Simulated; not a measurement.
## N started on an O site next to an O vacancy in α-quartz SiO2, 71 atoms, charge 0

All numbers come from an electronic-structure code (PAW, plane waves, no spin–orbit coupling) at the single k point (¼, ¼, ¼) without its symmetry partners. The atoms were relaxed with PBEsol in a fixed cell; other functionals are single points on those atoms unless said otherwise. The valence top and gap of the host come from its small cell on a dense mesh, with the band extrema sought between the mesh points, lined up by the mean potential, PBEsol gap 5.72 eV, HSE06 gap 7.67 eV, r²SCAN gap 6.49 eV.

Cell: a = 9.902 Å, b = 9.902 Å, c = 10.886 Å, α = 90.00°, β = 90.00°, γ = 120.00°.

Nearest atoms after relaxation, from the placed atom (for vacancies from the middle of the vacant sites): Si at 1.72 Å, Si at 1.72 Å, O at 2.66 Å, O at 2.68 Å, O at 2.69 Å, O at 2.72 Å, O at 2.87 Å, O at 3.26 Å.

Chemical potentials μ are those of reference phases of the elements at zero temperature by the same functional (the usual solids, diamond for C, grey Sn, and the molecules H2, N2, O2, F2, Cl2, Br2 and S8).

| functional | E(defect) − E(host) − Σ nμ + q·E_VBM (eV) | monopole (eV) | alignment (eV) | formation energy at E_F = VBM (eV) | moment (μB) | wall time, shared host |
| --- | --- | --- | --- | --- | --- | --- |
| PBEsol | 10.54 | 0.00 | 0.00 | 10.54 | 1.0 | 7 s on NVIDIA GB200 (relaxation) |

Task: Estimate the formation energy and moment that HSE06 gives on these atoms.

Result: 10.78 eV at E_F = VBM, moment 1.0 μB. r²SCAN gives 10.88 eV.

HSE06 one-electron levels near the gap (the ten most localised at most), from the host's valence top:

```csv
level (eV),spin,filling,atoms sharing it,element of the atom with most weight
-0.27,up,1.00,29.9,spread
-0.20,down,1.00,24.2,spread
-0.09,up,1.00,24.3,spread
-0.08,down,1.00,23.3,spread
0.04,up,1.00,10.0,N
0.45,up,1.00,2.7,N
0.78,down,1.00,6.9,N
0.85,up,1.00,7.6,Si
0.99,down,1.00,4.3,N
4.04,down,0.00,1.9,N
```

r²SCAN one-electron levels near the gap (the ten most localised at most), from the host's valence top:

```tsv
level (eV)	spin	filling	atoms sharing it	element of the atom with most weight
-0.27	up	1.00	29.6	spread
-0.19	down	1.00	24.1	spread
-0.08	up	1.00	25.0	spread
-0.07	down	1.00	22.4	spread
0.01	up	1.00	13.2	N
0.44	up	1.00	3.1	N
0.61	down	1.00	9.3	Si
0.63	up	1.00	8.5	Si
0.87	down	1.00	2.5	N
2.71	down	0.00	1.9	N
```

All elements are taken at their own reference at once; growth conditions shift these energies, within the limits that competing phases set.

One k point and a cell of this size can leave errors of several tenths of an eV in such numbers.
